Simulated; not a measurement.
input.yaml

```yaml
crystal:
  lattice:
    - [-1.4099365103, 1.4099365103, 1.4099365103]
    - [1.4099365103, -1.4099365103, 1.4099365103]
    - [1.4099365103, 1.4099365103, -1.4099365103]
  atoms:
    - { symbol: Mn, position: [0.0, 0.0, 0.0] }
hamiltonian:
  xc: blyp
  pseudopotentials:
    kind: paw
    paw:
      Mn: "pseudopotentials/Mn.paw"
basis:
  ecutwfc: 420
  fft_grid_basis: typed
kpoints:
  mp_grid: { grid: [26, 26, 26], shift: [0, 0, 0] }
magnetization:
  spin_polarized: false
scf:
  occupations: { method: fermi_dirac, width: 0.1 }
```

Terminal output

```
Engine: dft, aarch64-unknown-linux-gnu
Pseudopotentials: kind: paw
Pseudopotential: Mn, paw, valence charge 15, recommended cutoff 420 eV (normal) 
Functional definition: BLYP
  parameter beta = 0.0042
  parameter a = 0.04918
  parameter b = 0.132
  parameter c = 0.2533
  parameter d = 0.349
  exchange = b88_x(beta = beta)
  correlation = lyp_c(a = a, b = b, c = c, d = d)
Crystal: 1 atoms, lattice volume = 11.211 Å³
Basis set: ecut = 420 eV, 225 PW (Γ), exchange–correlation on 36×36×36 points (8 copies of the dense FFT grid, shifted against one another)
Bands: 12, of which v1, the nominal top of the filled ones, is band 8 counted from 1 (7 counted from 0)
Symmetry: 48 space group operations
Space group: Im-3m (ITA 229), of the structure as read, at distance tolerance 2.2e-5 Å
k-points: 511 of 17576
Non-local potential: Mn, projectors of the file, l = 0: 3, l = 1: 2, l = 2: 3, l = 3: 1
PAW form: soft (Blöchl's): semilocal exchange-correlation on the pseudo side does not see the compensation charge
PAW frozen core: Mn, regenerated for the run's functional, and the local potential with it (the file was generated under x = pbe(κ = 0.804, μ = 0.2195149727645171), c = pbe(β = 0.06672455060314922))
PAW one-centre angular grid: Mn, 590 points (default); XC on 64 Gauss nodes
Initial density: superposition of atomic densities (neutral atoms: chi_scale 0, normalization atom), corrected by the library's trained network
Initial wavefunctions: pseudopotential atomic-orbital guess
Functional: x = b88, c = lyp
SCF iter   1: F=—  HF=-3905.964713 eV  |F-HF|=—  |Δ(HF+E_count)|=         —  Δρ=2.89e-2  dr2=7.11e-2  ethr=1.77e-3  ⟨swp⟩=4.2  Hψ=29316  notcnv=0
SCF iter   2: F=—  HF=-3905.959876 eV  |F-HF|=—  |Δ(HF+E_count)|=   4.84e-3  Δρ=2.42e-2  dr2=3.79e-2  ethr=4.74e-4  ⟨swp⟩=2.9  Hψ=15344  notcnv=0
SCF iter   3: F=—  HF=-3905.949248 eV  |F-HF|=—  |Δ(HF+E_count)|=   1.06e-2  Δρ=2.79e-3  dr2=4.48e-4  ethr=2.53e-4  ⟨swp⟩=2.3  Hψ=10348  notcnv=0
SCF iter   4: F=—  HF=-3905.949313 eV  |F-HF|=—  |Δ(HF+E_count)|=   6.50e-5  Δρ=1.94e-4  dr2=1.22e-6  ethr=2.98e-6  ⟨swp⟩=2.1  Hψ=10552  notcnv=0
SCF iter   5: F=—  HF=-3905.949315 eV  |F-HF|=—  |Δ(HF+E_count)|=   1.74e-6  Δρ=4.10e-5  dr2=5.47e-8  ethr=8.11e-9  ⟨swp⟩=2.1  Hψ=9344  notcnv=0
SCF iter   6: F=-3905.949315 eV  HF=-3905.949315 eV  |F-HF|=2.09e-11  |Δ(HF+E_count)|=   9.45e-8  Δρ=2.01e-6  dr2=1.83e-10  ethr=3.65e-10  ⟨swp⟩=1.2  Hψ=16884  notcnv=0
SCF 1 converged in 6 iterations: F = -3905.949315 eV  dr2 = 1.83e-10
SCF converged after 6 iterations
Free energy (F): -3905.949315 eV
Harris-Foulkes:  -3905.949315 eV  (|F-HF|=2.09e-11)
Internal energy: -3905.874754 eV  (E = F + TS)
E sigma→0 (E₀):  -3905.912034 eV
Entropy (-TS):   -0.074561 eV (-74.561 meV/atom)
Fermi energy:    20.117828 eV
--- Per-component energies (eV) ---
  E_band       = -163.385034
  E_kinetic    = 307.779095
  E_local      = -1609.732517  (includes V_loc(G=0)·N_el)
  E_nonlocal   = 236.606436
  E_hartree    = 669.961522
  E_xc         = -113.446780
  E_vxc        = -145.031911  (∫ρ·V_xc dr)
  E_paw        = -1306.388745  (= ΣΔE_a)
  E_vpaw       = -292.928525  (= ΣTr[D̂ρ^β])
  E_aug_tail   = -0.000009  (compensation charges beyond the density's cutoff)
  E_ewald      = -2090.666140
  E_core_change = 0.012382  (= ΣΔE_core)
  E_smearing   = -0.074561  (= −TS)
  E_closure    = 0.000000  (closes the sum)
  Σ components = -3905.949315   (vs F -3905.949315, Δ=0.00e0)
```

Cost: the run behind this needed 2.4 s of wall time on 2 threads of Arm Neoverse V1. The host was shared with other jobs. The program was a development build.
